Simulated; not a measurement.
## I: from a trial structure to a relaxed crystal

Theory: DFT r2SCAN, scalar-relativistic, plane waves, PAW. Cutoff 500 eV, Γ-centred k mesh, Gaussian smearing, no spin polarisation in the final step.

The start puts I on the alpha-mercury structure type (R-3m, No. 166), at a guessed volume.

```
I
1.0
     2.12804    1.22863    2.74800
    -2.12804    1.22863    2.74800
     0.00000   -2.45725    2.74800
I
1
Direct
  0.00000 0.00000 0.00000
```

Steps on the 12×12×12 mesh (1 atom). 7 of 9 steps are shown, and the free energy counts from the last. Trial steps that were taken back and renewals of the plane-wave basis can be among the rows.

```tsv
step	ΔF (meV/atom)	V (Å³/atom)	P (GPa)
1	118.1	43.11	-2.64
2	55.0	40.46	-1.66
3	20.1	38.31	-0.18
4	7.0	38.61	0.23
5	1.3	39.68	0.08
6	0.4	40.05	0.05
9	0.0	40.37	0.00
```

A final relaxation ran on a 12×12×12 mesh. The relaxed crystal, R-3m (No. 166):

```cif
data_structure
_symmetry_space_group_name_H-M 'R-3m:H'
_symmetry_Int_Tables_number 166
_cell_length_a 4.5870
_cell_length_b 4.5870
_cell_length_c 6.6459
_cell_angle_alpha 90.000
_cell_angle_beta 90.000
_cell_angle_gamma 120.000
_cell_volume 121.10
loop_
_atom_site_label
_atom_site_type_symbol
_atom_site_symmetry_multiplicity
_atom_site_Wyckoff_symbol
_atom_site_fract_x
_atom_site_fract_y
_atom_site_fract_z
_atom_site_occupancy
I1 I 3 a 0.00000 0.00000 0.00000 1
```

- Volume per atom: 40.37 Å³
- Density: 5.22 g/cm³
- Energy over the standard structure: 0.39 eV/atom
- Gap on the 12×12×12 mesh: 0 eV (a metal)

Energies count from the standard state of I at the same level.

The final run used a 12×12×12 mesh on its 1-atom cell and 0.10 eV smearing. For metals, differences of a few meV/atom aren't resolved. Spin–orbit coupling is left out.

A structure relaxed within its symmetry needn't be a true minimum.

Timing: 4 timed runs behind this needed 1.7 to 67 s of wall time each, on one thread (processor not recorded). Among them: r2SCAN single point, 1.7 s; r2SCAN cell relaxation (2 runs), 21 to 67 s each. This isn't a like-for-like benchmark. The program was a development build.
